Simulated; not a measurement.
B4Sb3P, ordered on the zincblende lattice with 8 atoms a cell, 8 atoms and 62 valence electrons in a cell of about 131 Å³, was run 7 times in a plane-wave code, each time on 4 threads of AMD EPYC (Zen 3) (shared host).

| run | k mesh | irreducible k | cutoff (eV) | plane waves | bands | SCF iterations | wall time | peak host memory (GiB) |
| --- | --- | --- | --- | --- | --- | --- | --- | --- |
| relaxation, PBE | 6×4×4 | 28 | 420 | 2541 | 39 | 48 | 65 s | 0.51 |
| relaxation, r2SCAN | 6×4×4 | 28 | 500 | 3339 | 39 | 31 | 100 s | 0.72 |
| bands, PBE | 8×4×4 | 35 | 420 | 2527 | 37 | 7 | 31 s | 0.62 |
| single point, r2SCAN | 8×4×4 | 35 | 500 | 3339 | 37 | 7 | 33 s | 0.72 |
| single point, HSE06 | 4×4×4 | 21 | 420 | 2527 | 37 | 17 | 6.6 min | 2.7 |
| single point, PBE+SOC | 8×4×4 | 35 | 420 | 2527 | 74 | 9 | 110 s | 1.5 |
| single point, PBE0 | 4×4×4 | 21 | 420 | 2527 | 37 | 20 | 7.3 min | 2.8 |

The slowest run (single point, PBE0) took about 14 times as long as the quickest (bands, PBE).

Only the levels marked +SOC include spin-orbit coupling.
